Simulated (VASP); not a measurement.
Here is a VASP 6.6.1 calculation.

File INCAR:

```
ALGO     = Normal         # electronic algorithm
EDIFF    = 1E-8           # SCF threshold, eV
ENCUT    = 520            # plane-wave cutoff, eV
GGA      = PE             # functional
ISIF     = 2              # what is computed and relaxed
ISMEAR   = -1             # smearing method
LASPH    = True           # aspherical terms in the spheres
LCHARG   = False          # write CHGCAR
LEFG     = True         
LREAL    = False          # projectors in reciprocal space
LWAVE    = False          # write WAVECAR
NBANDS   = 20             # bands
NELM     = 100            # most SCF steps
PREC     = Accurate       # precision mode
SIGMA    = 0.05           # smearing width, eV
```

The input KPOINTS:

```
k-points
0
Gamma
  9 9 9
```

The input POSCAR:

```
In
1.0
    0.0000000000      3.2966695890      3.2966695890
    3.2966695890      0.0000000000      3.2966695890
    3.2966695890      3.2966695890      0.0000000000
In
2
Direct
    0.0000000000      0.0000000000      0.0000000000
    0.2500000000      0.2500000000      0.2500000000
```

Potentials or basis: VASP PAW PBE potentials, release 64 (In_d).

The run is started by

```bash
$ cat potpaw_PBE.64/In_d/POTCAR > POTCAR
$ mpirun -np 1 vasp_std > vasp.out
```

(1) What does it give for the pressure?

(2) Predict the band gap on the k mesh.

Answers

(1) 1.6 GPa.

(2) none (metal or under the smearing width).

Time and hardware: the VASP run behind this (2 atoms in its input) took 19 s (wall time) on one MPI rank of Intel Xeon 6975P-C (Granite Rapids). The host was shared, so the time is rough.
